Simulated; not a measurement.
Theory: DFT PBE, scalar-relativistic, plane waves, PAW. All cells share a 420 eV cutoff and Γ-centred k meshes spaced at most about 0.3 Å⁻¹ (about 0.25 or finer for metals, 2π included). No spin polarisation.

Each guess is relaxed in cell and atoms at zero pressure, on a coarse mesh first where it starts far from rest and then on a converged one. The steps can't lower the symmetry of the start, but it can rise. Energies are static (0 K, no zero-point motion).

Two unrelaxed guesses for Bi4O:

A.

```
CELL_PARAMETERS angstrom
5.04027 0.00000 0.00000
0.00000 5.04027 0.00000
0.00000 0.00000 5.04027
ATOMIC_POSITIONS crystal
Bi 0.25000 0.25000 0.25000
Bi 0.75000 0.75000 0.25000
Bi 0.75000 0.25000 0.75000
Bi 0.25000 0.75000 0.75000
O 0.00000 0.00000 0.00000
```

B.

```
CELL_PARAMETERS angstrom
-3.49997 3.49997 3.49997
3.49997 -3.49997 3.49997
3.49997 3.49997 -3.49997
ATOMIC_POSITIONS crystal
Bi 0.34400 0.34400 0.34400
Bi 0.65600 0.00000 0.00000
Bi 0.00000 0.00000 0.65600
Bi 0.00000 0.65600 0.00000
O 0.00000 0.00000 0.00000
```

Problem. Do they relax into the same structure? If not, which is lower?

Solution. No. A ends lower, by 35 meV/atom. A: P-43m at 25.6 Å³/atom → P-43m at 27.7 Å³/atom; B: I-43m at 34.3 Å³/atom → I-43m at 28.8 Å³/atom. Counting Bi atoms around O (those within 1.25 times the shortest such distance or 1.15 times the sum of covalent radii, 1.27 where that leaves under three), the end of A and the end of B both have O 4. End of A. Conventional cell: a = 5.172 Å. Bi is surrounded by 1 O at 2.36 Å and 12 Bi at 3.46–3.86 Å; O has 4 Bi at 2.36 Å. End of B. Conventional cell: a = 6.602 Å. Bi has 1 O at 2.42 Å, 1 O at 3.30 Å, 6 Bi at 3.38 Å and 3 Bi at 3.95 Å; O is surrounded by 4 Bi at 2.42 Å.

Ends held by symmetry can be saddle points. Neither end is the lowest form computed: that has space group Pm-3m (No. 221) and lies 11 meV/atom below the better end. These runs have no spin–orbit coupling, which can matter for Bi. Some types were kept out of the candidates beforehand, so the set may lack a known form.
